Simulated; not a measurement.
# CoSi4Ru3 (P4/mmm)

Level of theory: DFT PBE, scalar-relativistic, plane waves, PAW.

Settings: cutoff 420 eV, Γ-centred mesh 10×10×8 on the computed 8-atom cell, Gaussian smearing of 0.10 eV; collinear spin from starting moments 0.7 0.0 0.0 0.0 0.0 0.2 0.0 0.0 μB.

The structure is relaxed at this level of theory with its symmetry kept, and needn't be the ground state of this composition.

```xyz
8
Lattice="4.1246 0.0000 0.0000 0.0000 4.1246 0.0000 0.0000 0.0000 5.7983" Properties=species:S:1:pos:R:3 pbc="T T T"
Co    2.0623    2.0623    0.0000
Si    0.0000    2.0623    1.4227
Si    0.0000    2.0623    4.3756
Si    2.0623    0.0000    1.4227
Si    2.0623    0.0000    4.3756
Ru    0.0000    0.0000    0.0000
Ru    0.0000    0.0000    2.8991
Ru    2.0623    2.0623    2.8991
```

```json
{
 "Space group": "P4/mmm (No. 123)",
 "Volume per atom": "83.2 bohr³",
 "Formation energy from the elements' standard states (uncorrected)": "-0.519 eV/atom",
 "Kohn–Sham band gap": "none (metal)",
 "Density of states at the Fermi level": "2.5 states/eV per cell",
 "Orbital (Löwdin) character within 0.5 eV of the Fermi level": "Ru 4d 37 %, Co 3d 28 %, Si 3p 20 %, Si 3s 8 %",
 "Bader charge by site (e)": "Co (1 in the cell) -0.16, Si (4 in the cell) 0.60, Ru (1 in the cell) -0.86, Ru (1 in the cell) -0.64, Ru (1 in the cell) -0.73",
 "Total moment": "0.79 μB per cell",
 "Moment by site (μB)": "Co1 0.67, Ru6 0.17, Ru7 -0.04, Ru8 0.04"
}
```

Only this magnetic start was tried.

Another cell of CoSi4Ru3 relaxed alike, in P4/mmm, lies 14 meV/atom lower, so this cell isn't the stable form at this level.

The cell was found from a structure generator's guess, not taken from experiment. Löwdin shares on free-atom orbitals overweight diffuse shells.

Run times: 3 of the runs behind this (inputs of 8 atoms) took 4.7 to 5.7 min of wall time each, on one thread of AMD EPYC 7R43 (Zen 3). Launch command: `dft run input.yaml --threads 1 --pin off --max-ram 2560MiB --backend cpu --events-out ev --progress --plain --runs-dir out`. The hosts were shared with other jobs. The program was a development build.
